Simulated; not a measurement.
Geometry optimisation: input, command and trajectory.

```yaml
crystal:
  lattice:
    - [4.9804374441, 0.0, 0.0]
    - [-2.490218722, 4.3131853486, 0.0]
    - [0.0, 0.0, 3.571590606]
  atoms:
    - { symbol: Tl, position: [0.3333333333, 0.6666666667, 0.4783] }
    - { symbol: Tl, position: [0.6666666667, 0.3333333333, 0.5217] }
    - { symbol: As, position: [0.0, 0.0, 0.0] }
basis:
  ecutwfc: 420
kpoints:
  mp_grid: { grid: [6, 6, 6] }
hamiltonian:
  xc: pbe
scf:
  occupations: { method: gaussian, width: 0.1 }
  lower_state_search: "off"
output:
  forces: true
  stress: true
  eigenvalues: true
relax:
  adjacent_minimum: "off"
  f_tol: 0.04
  max_steps: 70
  cell: { stress_tol: 0.4 }
```

```bash
dft run input.yaml --threads 1 --pin off --max-ram 2560MiB --backend cpu --events-out ev --progress --plain --runs-dir out
```

The calculation used DFT PBE, scalar-relativistic, plane waves, PAW.

Of 7 frames 7 are shown, positions in Å and forces in eV/Å; the SCF threshold varies from step to step. Steps run on the plane waves of an earlier cell, with a Pulay correction in the pressure. The basis is chosen afresh for the last frame, the zero of the energies, and at times for earlier ones too; energy and pressure step there, also at an unchanged geometry.

```xyz
3
Lattice="4.9804 0.0000 0.0000 -2.4902 4.3132 0.0000 0.0000 0.0000 3.5716" Properties=species:S:1:pos:R:3:forces:R:3 pbc="T T T" step=1 free_energy_over_end_meV_per_atom=230.87 pressure_GPa=6.15
Tl    0.0000    2.8755    1.7083    0.0000    0.0000   -0.1958
Tl    2.4902    1.4377    1.8633    0.0000    0.0000    0.1958
As    0.0000    0.0000    0.0000    0.0000    0.0000    0.0000
3
Lattice="5.2250 0.0000 0.0000 -2.6125 4.5250 0.0000 0.0000 0.0000 3.5374" Properties=species:S:1:pos:R:3:forces:R:3 pbc="T T T" step=2 free_energy_over_end_meV_per_atom=133.92 pressure_GPa=1.45
Tl    0.0000    3.0166    1.6496    0.0000    0.0000   -0.1999
Tl    2.6125    1.5083    1.8878    0.0000    0.0000    0.1999
As    0.0000    0.0000    0.0000    0.0000    0.0000    0.0000
3
Lattice="5.4254 0.0000 0.0000 -2.7127 4.6985 0.0000 0.0000 0.0000 3.3629" Properties=species:S:1:pos:R:3:forces:R:3 pbc="T T T" step=3 free_energy_over_end_meV_per_atom=69.44 pressure_GPa=-0.17
Tl    0.0000    3.1323    1.4429    0.0000    0.0000   -0.2161
Tl    2.7127    1.5662    1.9199    0.0000    0.0000    0.2161
As    0.0000    0.0000    0.0000    0.0000    0.0000    0.0000
3
Lattice="5.4621 0.0000 0.0000 -2.7311 4.7303 0.0000 0.0000 0.0000 3.2633" Properties=species:S:1:pos:R:3:forces:R:3 pbc="T T T" step=4 free_energy_over_end_meV_per_atom=35.89 pressure_GPa=-0.10
Tl    0.0000    3.1536    1.2317    0.0000    0.0000   -0.2133
Tl    2.7311    1.5768    2.0317    0.0000    0.0000    0.2133
As    0.0000    0.0000    0.0000    0.0000    0.0000    0.0000
3
Lattice="5.4613 0.0000 0.0000 -2.7307 4.7297 0.0000 0.0000 0.0000 3.2273" Properties=species:S:1:pos:R:3:forces:R:3 pbc="T T T" step=5 free_energy_over_end_meV_per_atom=12.17 pressure_GPa=-0.02
Tl    0.0000    3.1531    1.0418    0.0000    0.0000   -0.1489
Tl    2.7307    1.5765    2.1855    0.0000    0.0000    0.1489
As    0.0000    0.0000    0.0000    0.0000    0.0000    0.0000
3
Lattice="5.4757 0.0000 0.0000 -2.7379 4.7421 0.0000 0.0000 0.0000 3.1732" Properties=species:S:1:pos:R:3:forces:R:3 pbc="T T T" step=6 free_energy_over_end_meV_per_atom=0.98 pressure_GPa=0.14
Tl    0.0000    3.1614    0.8510    0.0000    0.0000   -0.0187
Tl    2.7379    1.5807    2.3223    0.0000    0.0000    0.0187
As    0.0000    0.0000    0.0000    0.0000    0.0000    0.0000
3
Lattice="5.4757 0.0000 0.0000 -2.7379 4.7421 0.0000 0.0000 0.0000 3.1732" Properties=species:S:1:pos:R:3:forces:R:3 pbc="T T T" step=7 free_energy_over_end_meV_per_atom=0.00 pressure_GPa=0.18
Tl    0.0000    3.1614    0.8510    0.0000    0.0000   -0.0189
Tl    2.7379    1.5807    2.3223    0.0000    0.0000    0.0189
As    0.0000    0.0000    0.0000    0.0000    0.0000    0.0000
```

The start puts this composition into another compound's structure type, which needn't suit it. At the end the space group is P-3m1 (tolerance 0.05 Å).

It took 46 s on 1 thread of AMD EPYC 7R43 64-Core Processor (Zen 3) (shared host), peak memory 0.45 GiB.

The k mesh is coarse. Spin–orbit coupling is left out, which can shift energies with elements as heavy as these.